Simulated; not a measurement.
All numbers below come from DFT PBE, scalar-relativistic, plane waves, PAW. Settings: cutoff 420 eV, Γ-centred meshes spaced at most about 0.3 Å⁻¹, and about 0.25 Å⁻¹ or finer for metals (2π included), Gaussian smearing. No spin polarisation.

Each guess is relaxed in cell and atoms at zero pressure, on a coarse mesh first where it starts far from rest and then on a converged one. The steps can't lower the symmetry of the start, but it can rise. Energies are static (0 K, no zero-point motion).

Two unrelaxed guesses for Y₂MgC₂:

Guess 1.

```cif
data_structure
_symmetry_space_group_name_H-M 'P-3m1'
_symmetry_Int_Tables_number 164
_cell_length_a 3.2421
_cell_length_b 3.2421
_cell_length_c 8.4767
_cell_angle_alpha 90.000
_cell_angle_beta 90.000
_cell_angle_gamma 120.000
_cell_volume 77.16
loop_
_atom_site_label
_atom_site_type_symbol
_atom_site_symmetry_multiplicity
_atom_site_Wyckoff_symbol
_atom_site_fract_x
_atom_site_fract_y
_atom_site_fract_z
_atom_site_occupancy
Y1 Y 2 d 0.33333 0.66667 0.14100 1
Mg1 Mg 1 a 0.00000 0.00000 0.00000 1
C1 C 2 d 0.33333 0.66667 0.66700 1
```

Guess 2.

```cif
data_structure
_symmetry_space_group_name_H-M 'P4/mmm'
_symmetry_Int_Tables_number 123
_cell_length_a 4.8351
_cell_length_b 4.8351
_cell_length_c 4.2331
_cell_angle_alpha 90.000
_cell_angle_beta 90.000
_cell_angle_gamma 90.000
_cell_volume 98.96
loop_
_atom_site_label
_atom_site_type_symbol
_atom_site_symmetry_multiplicity
_atom_site_Wyckoff_symbol
_atom_site_fract_x
_atom_site_fract_y
_atom_site_fract_z
_atom_site_occupancy
Y1 Y 2 f 0.50000 0.00000 0.00000 1
Mg1 Mg 1 a 0.00000 0.00000 0.00000 1
C1 C 2 h 0.50000 0.50000 0.27943 1
```

Task: Where do they end, and which end is lower?

Result: Guess 1 ends lower, by 1.08 eV/atom. Guess 1: P-3m1 at 15.4 Å³/atom → P-3m1 at 16.5 Å³/atom; Guess 2: P4/mmm at 19.8 Å³/atom → P4/mmm at 24.2 Å³/atom. Counting C atoms around Mg and Y (those within 1.25 times the shortest such distance or 1.15 times the sum of covalent radii; a plus sign parts nearer from farther groups; the shortest distance is added where it is long for a bond), the end of guess 1 has Y 5, Mg 6 from 2.7 Å and the end of guess 2 has Y 4+4, Mg 8+8 from 4.1 Å. The end of guess 2 holds C–C pairs (shortest 1.27 Å); in the end of guess 1 the shortest C–C distance is 3.40 Å. End of guess 1. Conventional cell: a = 4.229 Å, c = 5.326 Å. Y has 3 C at 2.46 Å, 2 C at 2.66–2.67 Å and 3 Mg at 2.86 Å; Mg is surrounded by 6 C at 2.71 Å and 6 Y at 2.86 Å; C has 3 Y at 2.46 Å, 2 Y at 2.66–2.67 Å and 3 Mg at 2.71 Å. End of guess 2. Conventional cell: a = 5.499 Å, c = 4.001 Å. Y has 2 Mg at 2.75 Å, 4 C at 3.07 Å and 4 C at 3.81 Å; Mg is surrounded by 4 Y at 2.75 Å; C has 1 C at 1.27 Å, 1 C at 2.73 Å and 4 Y at 3.07 Å.

Ends held by symmetry can be saddle points. Even the lowest of the cells shown lies +0.05 eV/atom against the elements. Some types were kept out of the candidates beforehand, so the set may lack a known form.
